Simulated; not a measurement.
Phonon spectrum of CdO

Computed with an electronic-structure code, DFT PBE, scalar-relativistic, plane waves, PAW. Settings: 420 eV plane-wave cutoff, Γ-centred 12×12×8 mesh, Fermi-Dirac smearing of 0.15 eV. No spin polarisation. Phonons by linear response, acoustic sum rule imposed.

Relaxed structure:
```
CELL_PARAMETERS angstrom
3.66988 0.00000 0.00000
-1.83494 3.17821 0.00000
0.00000 0.00000 5.79815
ATOMIC_POSITIONS crystal
Cd 0.66667 0.33333 0.49949
Cd 0.33333 0.66667 0.99949
O 0.66667 0.33333 0.88543
O 0.33333 0.66667 0.38543
```

It comes from a database structure that was distorted and then relaxed. In a metal, frequencies and elastic constants depend on the k mesh and the smearing, soft modes and shear constants most. Some empty bands missed the eigensolver's threshold. The q mesh is coarse, so values between its points are rough. A semilocal functional can close a gap that the real compound has. It needn't be the stable form of this composition.

Force constants from linear response on a 2×2×1 q mesh.

Path: Γ–M–K–Γ–A–L–H–A | L–M | H–K. Only the points of the 2×2×1 mesh were computed; the rest is interpolation, which is rough on so few points. On the mesh no mode is imaginary. Distance along the path (Å⁻¹), then the branches (cm⁻¹, negative for imaginary):
```
0.000  0 0 0 56 56 160 290 322 322 347 347 418
0.247  17 19 60 61 83 157 294 326 339 353 361 414
0.494  35 39 70 108 112 154 306 337 366 379 391 406
0.741  45 61 77 110 139 162 324 347 378 387 416 426
0.989  49 74 80 101 150 166 335 352 377 383 430 438
1.131  57 75 84 102 149 164 336 357 375 387 429 436
1.274  71 79 89 109 147 159 340 370 371 395 423 433
1.417  76 87 91 120 145 153 347 364 387 404 415 428
1.559  82 82 95 126 147 147 356 356 400 407 407 425
1.845  66 79 100 110 140 155 334 373 379 391 418 422
2.130  44 53 84 110 116 154 312 348 368 392 393 405
2.415  20 24 63 69 88 156 295 328 343 356 364 413
2.701  0 0 0 56 56 160 290 322 322 347 347 418
2.836  11 11 35 55 55 157 295 323 323 346 346 414
2.971  22 22 52 52 68 150 310 325 325 343 343 401
3.107  32 32 47 47 96 137 330 330 333 339 339 382
3.242  40 40 40 40 119 119 334 334 334 334 358 358
3.490  46 46 72 72 118 118 340 340 349 349 358 358
3.737  56 56 99 99 127 127 351 351 357 357 386 386
3.984  64 64 97 97 148 148 358 358 363 363 419 419
4.231  67 67 95 95 156 156 358 358 368 368 433 433
4.374  74 74 95 95 154 154 358 358 372 372 431 431
4.516  88 88 96 96 150 150 358 358 382 382 426 426
4.659  91 91 107 107 145 145 358 358 395 395 419 419
4.802  91 91 112 112 142 142 358 358 404 404 413 413
5.087  92 92 98 98 144 144 358 358 384 384 417 417
5.372  70 70 98 98 130 130 356 356 361 361 393 393
5.658  48 48 78 78 118 118 341 341 352 352 359 359
5.943  40 40 40 40 119 119 334 334 334 334 358 358
6.011  64 70 92 97 154 157 354 362 365 371 432 433
6.146  58 74 86 100 152 161 346 359 369 376 431 435
6.282  52 78 79 100 151 164 339 354 374 381 431 437
6.417  49 75 80 101 150 165 336 352 377 383 430 438
6.485  91 91 112 112 142 142 358 358 404 404 413 413
6.620  90 90 106 118 143 143 358 358 405 405 408 417
6.756  86 86 101 122 145 145 357 357 404 406 406 421
6.891  83 83 97 125 146 146 356 356 401 406 406 424
7.027  82 82 95 126 147 147 356 356 400 407 407 425
```

Timing: the PBE phonon run behind this took 5.9 min (wall time) on one thread of Intel Xeon 6975P-C (Granite Rapids), with a peak memory of 1.6 GiB. Command: `dft run input.yaml --threads 1 --pin off --max-ram 2560MiB --backend cpu --events-out ev --progress --plain --runs-dir out`. The host was shared, and the program was a development build.
